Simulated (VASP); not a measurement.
# SrZrO3 (Pm-3m) in VASP: further runs, part 2 of 2

VASP 6.6.1.

## (5) Electrostatic potential, PBEsol, non-collinear spin, zero start, spin-orbit coupling

This run uses another cell than the first one, of 14.02 Å³/atom, 0.988 times its volume.

The input, INCAR:

```
PREC = Accurate
ENCUT = 520
EDIFF = 1E-6
ISMEAR = 0
SIGMA = 0.02
LREAL = False
LASPH = True
NELM = 60
ALGO = Normal
ISIF = 2
LWAVE = False
LCHARG = True
MAGMOM = 0 0 0 0 0 0 0 0 0 0 0 0 0 0 0
LORBIT = 11
LSORBIT = True
GGA_COMPAT = False
LMAXMIX = 4
GGA = PS
LVHAR = True
```

The input, KPOINTS:

```
Automatic mesh
0
Gamma
  8 8 8
```

The input, POSCAR:

```
SrZrO3                                  
1.0
    4.1229686855     -0.0000000000      0.0000000000
   -0.0000000000      4.1229686855     -0.0000000000
   -0.0000000000     -0.0000000000      4.1229686855
  Sr              Zr              O             
     1     1     3
Direct
     0.0000000000000000    0.0000000000000000    0.0000000000000000
     0.5000000000000000    0.5000000000000000    0.5000000000000000
     0.5000000000000000    0.5000000000000000    0.0000000000000000
     0.0000000000000000    0.5000000000000000    0.5000000000000000
     0.5000000000000000    0.0000000000000000    0.5000000000000000
```

Potentials or basis: VASP PAW PBE potentials, release 64 (Sr_sv, Zr_sv, O).

On the command line:

```
$ cat potpaw_PBE.64/Sr_sv/POTCAR potpaw_PBE.64/Zr_sv/POTCAR potpaw_PBE.64/O/POTCAR > POTCAR
$ mpirun -np 1 vasp_ncl > vasp.out
```

OUTCAR:

```text
PREC = Accurate
   ENCUT = 520
   EDIFF = 1E-6
   ISMEAR = 0
   LREAL = False
   LASPH = True
   NELM = 60
   ISIF = 2
   LORBIT = 11
   LSORBIT = True
   GGA = PS

 ion  position               nearest neighbor table
   1  0.000  0.000  0.000-   3 2.92   4 2.92   5 2.92   4 2.92   5 2.92   3 2.92   4 2.92   4 2.92
                             3 2.92   5 2.92   5 2.92   3 2.92   2 3.57   2 3.57   2 3.57   2 3.57
   2  0.500  0.500  0.500-   3 2.06   4 2.06   5 2.06   3 2.06   5 2.06   4 2.06   1 3.57   1 3.57
                             1 3.57   1 3.57   1 3.57   1 3.57   1 3.57   1 3.57
   3  0.500  0.500  0.000-   2 2.06   2 2.06   1 2.92   1 2.92   1 2.92   1 2.92
   4  0.000  0.500  0.500-   2 2.06   2 2.06   1 2.92   1 2.92   1 2.92   1 2.92
   5  0.500  0.000  0.500-   2 2.06   2 2.06   1 2.92   1 2.92   1 2.92   1 2.92

  LATTYP: Found a simple cubic cell.
 ALAT       =     4.1229686855

  Lattice vectors:

 A1 = (   4.1229686855,   0.0000000000,   0.0000000000)
 A2 = (   0.0000000000,   4.1229686855,   0.0000000000)
 A3 = (   0.0000000000,   0.0000000000,   4.1229686855)

Analysis of symmetry for initial positions (statically):
=====================================================================
 Subroutine PRICEL returns:
 Original cell was already a primitive cell.

 Routine SETGRP: Setting up the symmetry group for a
 simple cubic supercell.

 Subroutine GETGRP returns: Found 48 space group operations
 (whereof 48 operations were pure point group operations)
 out of a pool of 48 trial point group operations.

The static configuration has the point symmetry O_h .

Analysis of symmetry for dynamics (positions and initial velocities):
=====================================================================
 Subroutine PRICEL returns:
 Original cell was already a primitive cell.

 Routine SETGRP: Setting up the symmetry group for a
 simple cubic supercell.

 Subroutine GETGRP returns: Found 48 space group operations
[... 1434 lines left out ...]
      2.06148      0.00000      2.06148         0.000000      0.000000      0.000000
 -----------------------------------------------------------------------------------
    total drift:                                0.000000     -0.000000     -0.000000

  FREE ENERGIE OF THE ION-ELECTRON SYSTEM (eV)
  ---------------------------------------------------
  free  energy   TOTEN  =       -43.2939963752 eV

  energy  without entropy=      -43.2939963752  energy(sigma->0) =      -43.29399638

 Spin-Orbit-Coupling matrix elements

 Ion:    1  E_soc:     -0.1759422
 l=   1
     0.0000000    -0.0293068    -0.0293068
    -0.0293068     0.0000000    -0.0293068
    -0.0293068    -0.0293068     0.0000000
 l=   2
     0.0000000    -0.0000036     0.0000000    -0.0000036    -0.0000133
    -0.0000036     0.0000000    -0.0000100    -0.0000036    -0.0000033
     0.0000000    -0.0000100     0.0000000    -0.0000100     0.0000000
    -0.0000036    -0.0000036    -0.0000100     0.0000000    -0.0000033
    -0.0000133    -0.0000033     0.0000000    -0.0000033     0.0000000
 l=   3
     0.0000000     0.0000000     0.0000000     0.0000000     0.0000000     0.0000000     0.0000000
     0.0000000     0.0000000     0.0000000     0.0000000     0.0000000     0.0000000     0.0000000
     0.0000000     0.0000000     0.0000000     0.0000000     0.0000000     0.0000000     0.0000000
     0.0000000     0.0000000     0.0000000     0.0000000     0.0000000     0.0000000     0.0000000
[... 69 lines left out ...]
 l=   2
     0.0000000     0.0000000     0.0000000     0.0000000     0.0000000
     0.0000000     0.0000000     0.0000000     0.0000000     0.0000000
     0.0000000     0.0000000     0.0000000     0.0000000     0.0000000
     0.0000000     0.0000000     0.0000000     0.0000000     0.0000000
     0.0000000     0.0000000     0.0000000     0.0000000     0.0000000
 l=   3
     0.0000000     0.0000000     0.0000000     0.0000000     0.0000000     0.0000000     0.0000000
     0.0000000     0.0000000     0.0000000     0.0000000     0.0000000     0.0000000     0.0000000
     0.0000000     0.0000000     0.0000000     0.0000000     0.0000000     0.0000000     0.0000000
     0.0000000     0.0000000     0.0000000     0.0000000     0.0000000     0.0000000     0.0000000
     0.0000000     0.0000000     0.0000000     0.0000000     0.0000000     0.0000000     0.0000000
     0.0000000     0.0000000     0.0000000     0.0000000     0.0000000     0.0000000     0.0000000
     0.0000000     0.0000000     0.0000000     0.0000000     0.0000000     0.0000000     0.0000000

 total charge

# of ion       s       p       d       tot
------------------------------------------
    1        1.992   5.760   0.161   7.914
    2        2.216   6.108   1.504   9.828
    3        1.558   3.479   0.000   5.037
    4        1.558   3.479   0.000   5.037
    5        1.558   3.479   0.000   5.037
--------------------------------------------------
tot          8.883  22.305   1.665  32.854

 magnetization (x)

# of ion       s       p       d       tot
------------------------------------------
    1        0.000  -0.000   0.000   0.000
    2       -0.000   0.000  -0.000  -0.000
    3       -0.000  -0.000   0.000  -0.000
    4        0.000   0.000   0.000   0.000
    5       -0.000   0.000   0.000  -0.000
--------------------------------------------------
tot         -0.000   0.000   0.000   0.000

 magnetization (y)

# of ion       s       p       d       tot
------------------------------------------
    1       -0.000   0.000  -0.000  -0.000
    2        0.000   0.000   0.000   0.000
    3       -0.000   0.000   0.000   0.000
    4        0.000  -0.000   0.000   0.000
    5       -0.000   0.000   0.000   0.000
--------------------------------------------------
tot         -0.000   0.000   0.000   0.000

 magnetization (z)

# of ion       s       p       d       tot
------------------------------------------
    1       -0.000   0.000   0.000  -0.000
    2       -0.000   0.000   0.000  -0.000
    3       -0.000  -0.000   0.000  -0.000
    4       -0.000  -0.000   0.000  -0.000
    5        0.000  -0.000   0.000   0.000
--------------------------------------------------
tot         -0.000  -0.000   0.000  -0.000
```

OSZICAR:

```text
N       E                     dE             d eps       ncg     rms          rms(c)
DAV:   1     0.345898018608E+03    0.34590E+03   -0.22165E+04  3360   0.167E+03
DAV:   2    -0.218305717417E+02   -0.36773E+03   -0.35712E+03  4264   0.425E+02
DAV:   3    -0.482973795696E+02   -0.26467E+02   -0.26364E+02  4576   0.108E+02
DAV:   4    -0.499154460549E+02   -0.16181E+01   -0.16167E+01  5104   0.214E+01
DAV:   5    -0.499818951578E+02   -0.66449E-01   -0.66436E-01  4424   0.337E+00    0.368E+01
DAV:   6    -0.433215065158E+02    0.66604E+01   -0.38033E+01  4216   0.403E+01    0.211E+01
DAV:   7    -0.433243402470E+02   -0.28337E-02   -0.32521E+00  4752   0.108E+01    0.124E+01
DAV:   8    -0.432983345069E+02    0.26006E-01   -0.32949E-01  4192   0.432E+00    0.415E+00
DAV:   9    -0.432936807594E+02    0.46537E-02   -0.37580E-02  4640   0.122E+00    0.558E-01
DAV:  10    -0.432936897508E+02   -0.89914E-05   -0.12872E-02  4304   0.706E-01    0.370E-01
DAV:  11    -0.432939762982E+02   -0.28655E-03   -0.29631E-03  4552   0.441E-01    0.823E-02
DAV:  12    -0.432939906315E+02   -0.14333E-04   -0.34190E-04  4208   0.149E-01    0.405E-02
DAV:  13    -0.432939951122E+02   -0.44807E-05   -0.53093E-05  4608   0.544E-02    0.720E-03
DAV:  14    -0.432939965664E+02   -0.14542E-05   -0.81263E-06  4648   0.191E-02    0.914E-03
DAV:  15    -0.432939963752E+02    0.19123E-06   -0.51723E-07  2544   0.534E-03
   1 F= -.43293996E+02 E0= -.43293996E+02  d E =-.177633E-11  mag=    -0.0000    -0.0000    -0.0000
```

stdout:

```text
POSCAR found type information on POSCAR SrZrO
 POSCAR found :  3 types and       5 ions
 scaLAPACK will be used
 -----------------------------------------------------------------------------
|                                                                             |
|                                                                             |
|     You enforced a specific xc type in the INCAR file but a different       |
|     I HOPE YOU KNOW WHAT YOU ARE DOING!                                     |
|                                                                             |
 -----------------------------------------------------------------------------

 LDA part: xc-table for (Slater+PW92), standard interpolation
 POSCAR, INCAR and KPOINTS ok, starting setup
 FFT: planning ... GRIDC
 FFT: planning ... GRID_SOFT
 FFT: planning ... GRID
 WAVECAR not read
 entering main loop
```

Run time: 3.2 min. Hardware: 1 thread of Intel Xeon Platinum 8488C (Sapphire Rapids), shared host; peak memory 0.41 GiB.

Results:

```yaml
Free_energy: -43.2940 eV
Pressure: 1.3 GPa
Net_moment: 0.00 μB per cell
Valence_electrons_inside_the_program's_atomic_spheres: Sr 7.91; Zr 9.83; O 5.04
```

Moments on the atoms (μB; x, y, z):
```
Sr  0.00 0.00 0.00
Zr  0.00 0.00 0.00
O   0.00 0.00 0.00
O   0.00 0.00 0.00
O   0.00 0.00 0.00
```

Caveat: the PAW data sets were made with another functional, which shifts forces and pressure a little.

## (6) The runs side by side

```csv
task,level,spin,cell,k mesh,cutoff (eV),grid for exact exchange (PRECFOCK),screening parameter,gap on the mesh (eV),pressure (GPa)
relaxation of cell and atoms,PBEsol+D4,off,relaxed,8 × 8 × 8,550,-,-,3.30,0.0
electrostatic potential,PBEsol+D4,off,"Pm-3m, 14.02 Å³/atom",8 × 8 × 8,550,-,-,3.30,0.0
electrostatic potential,HSE06,off,"Pm-3m, 14.02 Å³/atom",6 × 6 × 6,520,Fast,0.2 1/A,4.92,2.2
electrostatic potential,PBEsol,"non-collinear, zero start, SOC","Pm-3m, 14.02 Å³/atom",8 × 8 × 8,520,-,-,-,1.3
```

Alike in all rows: potentials or basis VASP PAW PBE potentials, release 64 (Sr_sv, Zr_sv, O); smearing gaussian 0.02 eV.

The pressure there spans 0.0 GPa (PBEsol+D4) to 2.2 GPa (HSE06); a positive pressure means that this level wants a larger cell, a negative one a smaller.

Caveats: the PAW data sets were made with another functional, which shifts forces and pressure a little.

Absolute energies hang on the potentials; compare differences alone.
